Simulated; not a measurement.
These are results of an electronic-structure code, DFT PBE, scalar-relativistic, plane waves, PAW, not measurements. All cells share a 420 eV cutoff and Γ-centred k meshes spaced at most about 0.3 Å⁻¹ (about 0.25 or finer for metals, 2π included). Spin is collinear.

Temperature and zero-point effects are left out.

Two forms of CaIrC6N6 were relaxed alike.

1. (parallel moments up to 0.4 μB)

Space group Fm-3m (No. 225). a = 11.490 Å, b = 11.490 Å, c = 11.490 Å, α = 90.00°, β = 90.00°, γ = 90.00°
```json
{"atom": "Ca", "site": "4a", "symmetry": "m-3m", "x": "0.0000", "y": "0.0000", "z": "0.0000"}
{"atom": "Ir", "site": "4b", "symmetry": "m-3m", "x": "0.5000", "y": "0.0000", "z": "0.0000"}
{"atom": "C", "site": "24e", "symmetry": "4m.m", "x": "0.2258", "y": "0.0000", "z": "0.0000"}
{"atom": "N", "site": "24e", "symmetry": "4m.m", "x": "0.3279", "y": "0.0000", "z": "0.0000"}
```

2. (parallel moments up to 0.3 μB)

Space group Fm-3m (No. 225). a = 11.277 Å, b = 11.277 Å, c = 11.277 Å, α = 90.00°, β = 90.00°, γ = 90.00°
```tsv
atom	site	symmetry	x	y	z
Ca	4b	m-3m	0.5000	0.0000	0.0000
Ir	4a	m-3m	0.0000	0.0000	0.0000
C	24e	4m.m	0.1788	0.0000	0.0000
N	24e	4m.m	0.2824	0.0000	0.0000
```

Problem. Which arrangement of the elements on these sites is preferred, and by what margin?

Solution. Cell 2 is lower, by 0.32 eV/atom. The two share one framework of sites and differ in which element sits where. Cell 1 has space group Fm-3m (No. 225), 27.1 Å³/atom and no gap on its mesh; cell 2 has space group Fm-3m (No. 225), 25.6 Å³/atom and no gap. The shortest distance is 1.17 Å (C–N) in cell 1 and 1.17 Å (C–N) in cell 2. The denser one is the lower, and pressure would at first widen the difference. Even the lower one lies +0.08 eV/atom against the reference forms of the elements (uncorrected), a margin that errors in the energy of the gaseous reference can exceed. In cell 1, Ca has 6 C at 2.59 Å; around Ir lie 6 N at 1.98 Å; around C lie 1 N at 1.17 Å and 1 Ca at 2.59 Å; around N lie 1 C at 1.17 Å and 1 Ir at 1.98 Å. In cell 2, around Ca lie 6 N at 2.45 Å; Ir has 6 C at 2.02 Å; around C lie 1 N at 1.17 Å and 1 Ir at 2.02 Å; around N lie 1 C at 1.17 Å and 1 Ca at 2.45 Å. Both come from invented guesses.

These runs have no spin–orbit coupling, which can matter for Ir. The magnetic state reached may not be the lowest. Cells relaxed within their symmetry can be saddle points.
